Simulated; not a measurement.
**What DFT gives for La$_{2}$Cu$_{7}$P$_{6}$**

```xyz
15
Lattice="5.8789 0.0558 0.0124 0.0558 5.8468 0.0481 0.0157 0.0612 7.5246" Properties=species:S:1:pos:R:3 pbc="T T T"
La    1.4538    1.5856    0.0349
La    4.3575    4.6780    7.4217
Cu    2.7925    0.1497    5.2734
Cu    2.8234    3.0472    4.7611
Cu    0.1257    2.9813    5.0801
Cu    5.8374    0.2651    5.1208
Cu    5.7628    5.8096    2.4386
Cu    5.8453    2.9527    2.7502
Cu    3.1379    5.8893    2.5844
P     4.5827    1.6267    6.3129
P     1.3548    4.3514    6.4202
P     1.4766    4.4469    1.0811
P     4.5310    1.6634    1.1673
P     1.3444    1.6314    3.7159
P     4.5432    4.4348    3.9537
```

Level: r2SCAN, no spin polarisation; 500 eV; 3×3×3 (shifted by 0.5, 0.5, 0 steps) mesh; cold occupations (width 0.0564 eV); the program, fixed geometry.

(1) Is there a gap?

(2) Which atom feels the largest force, and which way?

(3) What is the formation energy?

(4) What does the stress say?

Origin: a cell with a point defect, so it need not be a known compound. Caveats: the k mesh is coarse if the cell is a metal; atoms or cell far from equilibrium; f levels without a U or exact exchange are poorly placed.

Results:

(1) It is a metal, with about 5.8 states/eV a cell as the mean within 0.25 eV of the Fermi level, mostly P p (45 %), Cu d (24 %) and La d (15 %).

(2) The largest is on P14: 2.95 eV/Å, components (1.92, -2.23, 0.14). It makes 154° with the line to a nearest neighbour, Cu8 at 2.11 Å, pointing away from it.

(3) -0.47 eV an atom against the elements' usual phases (free molecules for gases, crystals otherwise, with no correction for O₂ or N₂), so it is bound against them; other compounds may still compete. Relaxing would lower it.

(4) The pressure is -3.2 GPa (compression positive), so with the atoms held at these fractions the cell would first shrink; the forces are large, so a full relaxation may end otherwise. The principal stresses -6.0, -3.5, 0.0 GPa differ, so its shape would change too.

Time and hardware: the run behind this (15 atoms in its input) took 65 s on 2 threads (processor not recorded). The program was a development build.
